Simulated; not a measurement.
A relaxed cell of AlGaC6N6 is given with its symmetry left out. The cell was found from a structure generator's guess, not taken from experiment.

The calculation used DFT PBE, scalar-relativistic, plane waves, PAW. Cutoff 420 eV, Γ-centred mesh, Gaussian smearing, no spin polarisation.

```
Al Ga C N
1.0
     0.00000    5.27980    5.27980
     5.27980    0.00000    5.27980
     5.27980    5.27980    0.00000
Al Ga C N
1 1 6 6
Cartesian
  5.2798 5.2798 5.2798
  0.0000 0.0000 0.0000
  2.1412 5.2798 5.2798
  5.2798 2.1412 5.2798
  5.2798 5.2798 2.1412
  8.4184 5.2798 5.2798
  5.2798 8.4184 5.2798
  5.2798 5.2798 8.4184
  3.3035 5.2798 5.2798
  5.2798 3.3035 5.2798
  5.2798 5.2798 3.3035
  7.2561 5.2798 5.2798
  5.2798 7.2561 5.2798
  5.2798 5.2798 7.2561
```

The zero of energy is the elements' standard structures at the same level (N₂ as a molecule); no fitted shifts are applied.

Problem. Find its symmetry and describe it.

Solution. Fm-3m (No. 225). Conventional cell: a = 10.560 Å. Al has 6 N at 1.98 Å; Ga has 6 C at 2.14 Å; C is surrounded by 1 N at 1.16 Å and 1 Ga at 2.14 Å; around N lie 1 C at 1.16 Å and 1 Al at 1.98 Å.

Problem. How far does it lie from the elements in energy?

Solution. +0.186 eV/atom. It can't be a ground state, since the elements alone are lower.

Problem. Is it a metal?

Solution. No, the gap on the 4×4×4 mesh is 4.92 eV.

Problem. From what recipe could a structure generator have reached it?

Solution. One such recipe: cyanide-bridged rock-salt net of two metals, 0 guest cations a cell (Fm-3m, No. 225). Other recipes can lead to the same cell.

The last run used a 4×4×4 mesh for its 14-atom cell and Gaussian smearing of 0.02 eV. Kohn–Sham gaps at this level usually fall short of measured ones. The reference form of C is held partly by dispersion forces, which this level lacks. Symmetry constrained the relaxation, so the result can be a saddle point.

Wall-clock times with 14 atoms in the input, where recorded: PBE single point, 3.5 s; PBE cell relaxation (2 runs), 18 to 32 s each. They ran on one thread of Intel Xeon Platinum 8581C (Emerald Rapids). Launch command: `dft run input.yaml --threads 1 --pin off --max-ram 2560MiB --backend cpu --events-out ev --progress --plain --runs-dir out`. The times give a sense of scale, and aren't a controlled comparison. The hosts were shared with other jobs. The program was a development build.
